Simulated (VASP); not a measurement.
Set up this calculation in VASP 6.6.1, as the native input.

| Quantity | Value |
| --- | --- |
| Task | atomic charges |
| Functional | PBEsol |
| Potentials or basis | VASP PAW PBE potentials, release 64 (Mo_sv, As) |
| Cutoff | 520 eV |
| k mesh | 8 × 8 × 8 |
| Occupations | gaussian, width 0.02 eV |
| Spin | no spin polarisation |
| Further INCAR settings | ALGO = Normal; EDIFF = 1e-07 |

The structure of MoAs2 lies in POSCAR:

```
MoAs2
1.0
    0.0000000000      3.0672300000      3.0672300000
    3.0672300000      0.0000000000      3.0672300000
    3.0672300000      3.0672300000      0.0000000000
Mo As
1 2
Direct
    0.0000000000      0.0000000000      0.0000000000
    0.2500000000      0.2500000000      0.2500000000
    0.7500000000      0.7500000000      0.7500000000
```

The cell was built by a generator and needn't be a form met in nature.

The input as run:

INCAR

```
PREC = Accurate ; ENCUT = 520
EDIFF = 1E-7 ; ISMEAR = 0
SIGMA = 0.02 ; LREAL = False
LASPH = True ; NELM = 80
ALGO = Normal ; ISIF = 2
LWAVE = False ; LCHARG = False
GGA = PS ; LORBIT = 11
```

KPOINTS

```
Automatic mesh
0
Gamma
  8 8 8
```

Potentials or basis: VASP PAW PBE potentials, release 64 (Mo_sv, As).

Run with:

```sh
$ cat potpaw_PBE.64/Mo_sv/POTCAR potpaw_PBE.64/As/POTCAR > POTCAR
$ mpirun -np 1 vasp_std > vasp.out
```

It gave:

| Item | Value |
| --- | --- |
| Pressure | -4.6 GPa |
| Band gap on the k mesh | none (metal or under the smearing width) |
| Valence electrons inside the program's atomic spheres | Mo 12.44; As 2.73 |

Caveat: the PAW data sets were made with another functional, which shifts forces and pressure a little.

Wall time 13 s on 1 thread of Intel(R) Xeon(R) 6975P-C (Granite Rapids) (shared host), peak memory 0.18 GiB.
